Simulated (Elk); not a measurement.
## Band table of a virtual crystal with nuclear charges 76.45

```
cell (Å)
  -1.5319 1.5319 1.5319
  1.5319 -1.5319 1.5319
  1.5319 1.5319 -1.5319
atom  nuclear charge  fractional position
  1  76.45  0.0000 0.0000 0.0000
```

The cell is a prototype at a set volume, not relaxed; it needn't be the stable phase.

All numbers are PBE results (scalar-relativistic) from Elk 11.2.3 (with local patches), with a Γ-centred 18×18×18 k mesh, Fermi–Dirac smearing of 0.082 eV, R·Kmax = 7.5, lmax = 8, sphere radii Z=76.45 2.38 bohr, no spin polarisation. Methods: all-electron APW+lo with Dirac cores.

Fractional nuclear charges stand for the mean of neighbouring elements (virtual-crystal approximation).

Spin–orbit coupling is left out of the bands (the Dirac cores keep it), which matters for the heavy atoms. Elk's basis wasn't converged run by run.

Path points, in fractions of the reciprocal vectors: Γ (0.000, 0.000, 0.000), H (0.500, -0.500, 0.500), N (0.000, 0.000, 0.500), P (0.250, 0.250, 0.250). The distance column jumps between branches of the path. Levels in eV from the Fermi level; bands 11 to 16, counted from the lowest band of the run. The gap is zero.

```
# k(1/Å) point b11 b12 b13 b14 b15 b16
0.000 Γ -10.97 -3.59 -3.59 -3.59 -0.38 -0.38
0.205 - -10.73 -3.60 -3.60 -3.49 -0.65 -0.28
0.410 - -10.04 -3.57 -3.57 -3.18 -1.37 0.00
0.615 - -8.99 -3.49 -3.49 -2.69 -2.38 0.33
0.820 - -7.74 -3.50 -3.24 -3.24 -2.02 0.63
1.025 - -6.61 -4.57 -2.76 -2.76 -1.23 0.91
1.230 - -6.04 -5.54 -2.02 -2.02 -0.36 1.55
1.436 - -6.33 -6.20 -1.02 -1.02 0.54 2.91
1.641 - -6.91 -6.74 0.18 0.18 1.29 4.81
1.846 - -7.27 -7.21 1.40 1.40 1.82 6.76
2.051 H -7.39 -7.39 2.01 2.01 2.01 7.72
2.258 - -7.25 -7.21 1.19 1.35 2.05 7.61
2.465 - -6.90 -6.71 -0.46 -0.14 2.15 7.21
2.672 - -6.52 -5.88 -2.13 -1.53 2.30 6.42
2.879 - -6.54 -4.76 -3.57 -2.07 2.48 5.17
3.087 - -7.07 -4.67 -3.38 -1.63 2.64 3.58
3.294 - -7.60 -5.35 -1.79 -0.87 1.81 2.75
3.501 N -7.81 -5.58 -0.50 -0.28 0.24 2.80
3.708 - -7.78 -5.50 -1.30 -0.31 0.16 2.26
3.915 - -7.80 -5.26 -2.68 -0.55 0.02 1.04
4.122 - -8.19 -4.88 -3.62 -0.83 -0.38 -0.12
4.330 - -9.07 -4.45 -3.81 -1.69 -0.99 -0.25
4.537 - -10.04 -4.02 -3.67 -2.71 -0.86 -0.32
4.744 - -10.72 -3.71 -3.60 -3.37 -0.54 -0.37
4.951 Γ -10.97 -3.59 -3.59 -3.59 -0.38 -0.38
5.160 - -10.72 -3.67 -3.67 -3.32 -0.45 -0.45
5.369 - -10.02 -3.95 -3.95 -2.53 -0.58 -0.58
5.578 - -8.98 -4.38 -4.38 -1.20 -0.58 -0.58
5.787 - -7.74 -4.84 -4.84 -0.43 -0.43 0.60
5.996 - -6.46 -5.17 -5.17 -0.19 -0.19 2.78
6.205 - -5.30 -5.30 -5.30 0.04 0.04 5.00
6.414 - -5.22 -5.22 -4.57 0.25 0.25 6.27
6.623 - -4.97 -4.97 -4.56 0.36 0.36 5.64
6.727 P -4.82 -4.82 -4.82 0.37 0.37 5.54
6.831 - -5.17 -4.66 -4.66 0.36 0.36 5.62
7.040 - -5.88 -4.40 -4.40 0.23 0.23 6.04
7.249 - -6.19 -4.37 -4.37 0.08 0.08 6.55
7.458 - -5.88 -4.70 -4.70 0.07 0.07 7.02
7.667 - -5.35 -5.35 -4.88 0.30 0.30 7.45
7.876 - -6.12 -6.12 -3.26 0.75 0.75 7.81
8.085 - -6.79 -6.79 -1.19 1.30 1.30 8.03
8.294 - -7.23 -7.23 0.93 1.80 1.80 7.94
8.503 H -7.39 -7.39 2.01 2.01 2.01 7.72
10.279 P -4.82 -4.82 -4.82 0.37 0.37 5.54
10.382 - -5.06 -4.92 -4.51 0.35 0.37 5.62
10.587 - -5.59 -5.40 -3.73 0.15 0.33 6.23
10.792 - -6.52 -5.55 -2.72 -0.11 0.30 6.16
10.997 - -7.31 -5.59 -1.55 -0.34 0.26 4.39
11.202 - -7.75 -5.58 -0.49 -0.48 0.24 3.02
11.304 N -7.81 -5.58 -0.50 -0.28 0.24 2.80
```

The Elk run behind this took 34 s of wall time on one thread of Arm Neoverse V1. The command was `OMP_NUM_THREADS=1 elk`. The host was shared with other jobs, which can slow a run.
